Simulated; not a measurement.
Crystal: TiAs.

```xyz
2
Lattice="3.5863 0.0000 0.0000 0.0000 3.5863 0.0000 0.0000 0.0000 2.8093" Properties=species:S:1:pos:R:3 pbc="T T T"
Ti    0.0000    0.0000    0.0000
As    1.7932    1.7932    0.0000
```

The cell was built by a generator and needn't be a form met in nature.

| Item | Value |
| --- | --- |
| Program | unnamed code |
| Task | relaxation of cell and atoms |
| Functional | BLYP |
| Dispersion | D4 |
| Potentials or basis | built-in PAW |
| Cutoff | 420 eV (not typed: the program's choice for these potentials) |
| k mesh | 8 × 8 × 9 |
| Occupations | fermi-dirac, width 0.05 eV |
| Spin | no spin polarisation |

At the start: volume 18.07 Å³/atom.

Problem. How do energy, volume and symmetry change on relaxing?

Solution. It ends after 6 steps and the volume is 19.03 Å³/atom (+5.3 %); space group P4/mmm (No. 123, to 0.05 Å).

The path:
| step | energy change (eV) | largest force (eV/Å) | volume (Å³) |
| --- | --- | --- | --- |
| 1 | 0.0000 | 0.0000 | 36.13 |
| 2 | -0.0250 | 0.0000 | 38.72 |
| 3 | -0.0295 | 0.0000 | 38.12 |
| 4 | -0.0297 | 0.0000 | 38.07 |
| 5 | -0.0297 | 0.0000 | 38.06 |
| 6 | -0.0302 | 0.0000 | 38.06 |

Final structure:
```
Ti As
1.0
     3.62667    0.00000    0.00000
     0.00000    3.62667    0.00000
     0.00000    0.00000    2.89372
Ti As
1 1
Direct
  0.00000 0.00000 0.00000
  0.50000 0.50000 0.00000
```

Caveat: the plane-wave basis is chosen anew once the cell has moved, so the energies of steps on either side of that aren't comparable; pairwise dispersion overbinds metals, which lowers pressure and volume; the PAW data sets come from PBE, with cores solved anew for the run's functional, which leaves a small shift of forces and pressure.

Cost: the BLYP+D4 cell relaxation behind this (2 atoms in its input) needed 8.7 s of wall time on 2 threads of Arm Neoverse V2, with a peak memory of 0.36 GiB. Command: `dft run input.yaml --threads 2 --pin off --max-ram 5632MiB --backend cpu --events-out ev --progress --plain --runs-dir out`. The host was shared, so the time is rough. The program was a development build.
